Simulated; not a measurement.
Two states of FeCl2

```
CELL_PARAMETERS angstrom
3.62427 -2.09247 5.72580
-1.81213 3.13871 0.00000
3.62427 2.09247 -5.72580
ATOMIC_POSITIONS crystal
Fe 0.00000 0.00000 0.00000
Fe 0.50000 0.00000 0.50000
Cl 0.00000 0.50000 0.25000
Cl 0.50000 0.50000 0.75000
Cl 0.00000 0.50000 0.75000
Cl 0.50000 0.50000 0.25000
```

The numbers come from plane-wave PAW DFT: r2SCAN, 500 eV, 4×8×3 Γ-centred k points, fermi-dirac occupations (width 0.1 eV). Nothing was relaxed.

State A: Fe1 up, Fe2 up (collinear spin). State B: Fe1 up, Fe2 down (collinear spin).

Compare the two self-consistent states.

State A is lower by 6.5 meV an atom at zero smearing.

| state | free energy (meV/atom) | largest moment in a small sphere (μB) | net moment (μB/cell) | gap on mesh (eV) | pressure (GPa) | largest force (eV/Å) |
| --- | --- | --- | --- | --- | --- | --- |
| A | 0.0 | 3.60 | 8.00 | 0.65 | -3.3 | 0.72 |
| B | 6.8 | 3.59 | 0.00 | 0.94 | -3.1 | 0.73 |

Origin: a known structure type with other elements, at an estimated volume, so it need not be a known compound. Caveats: the state breaks the symmetry of the cell; gaps of Fe, Co and Ni magnets come out low on these datasets; an odd or shifted mesh can miss the band edges, so this level's true gap may be smaller.

Of two timed runs behind this (inputs of 6 atoms), the shorter took 3.4 min of wall time and the longer 4.8 min, on one thread (processor not recorded). The program was a development build.
